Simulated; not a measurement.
A relaxed cell of Al₃BAs₄ is given with its symmetry left out. The cell was found from a structure generator's guess, not taken from experiment.

Theory: DFT PBE, scalar-relativistic, plane waves, PAW. Cutoff 420 eV, Γ-centred mesh, Gaussian smearing, no spin polarisation.

```
Al B As
1.0
     3.86123    0.00000    0.00000
     0.00000    3.86123    0.00000
     0.00000    0.00000   11.25524
Al B As
3 1 4
Direct
  0.00000 0.00000 0.00000
  0.50000 0.50000 0.26500
  0.50000 0.50000 0.73500
  0.00000 0.00000 0.50000
  0.50000 0.00000 0.39931
  0.00000 0.50000 0.60069
  0.50000 0.00000 0.86738
  0.00000 0.50000 0.13262
```

Formation energies are uncorrected and refer to the elements' standard structures at the same level.

Problem. Find its symmetry and describe it.

Solution. P-4m2 (No. 115), with Al and B ordered on zinc blende sites. Conventional cell: a = 3.861 Å, c = 11.255 Å. Al on a site of symmetry -4m2 has 4 As at 2.44 Å; Al on a site of symmetry 2mm has 4 As at 2.44–2.45 Å; B has 4 As at 2.24 Å; As on its first site is surrounded by 2 B at 2.24 Å and 2 Al at 2.45 Å; 1 more site not described.

Problem. How far does it lie from the elements in energy?

Solution. −0.223 eV/atom.

Problem. Is it a metal?

Solution. No, the gap on the 8×8×4 mesh is 0.89 eV.

The last run used an 8×8×4 mesh (in the run's order of axes) for its 8-atom cell and Gaussian smearing of 0.02 eV. Kohn–Sham gaps at this level usually fall short of measured ones. The reference form of As is held partly by dispersion forces, which this level lacks. A structure relaxed within its symmetry needn't be a true minimum. Another cell of Al3BAs4 relaxed alike, in I-42m, lies 58 meV/atom lower, so this cell isn't the stable form at this level.

Wall-clock times with 8 atoms in the input, where recorded: PBE single point, 6.3 s; PBE cell relaxation (3 runs), 52 s to 2.5 min each. They ran on one thread of Arm Neoverse V1. Launch command: `dft run input.yaml --threads 1 --pin off --max-ram 2560MiB --backend cpu --events-out ev --progress --plain --runs-dir out`. Each time covers all that its run computed. The hosts were shared with other jobs. The program was a development build.
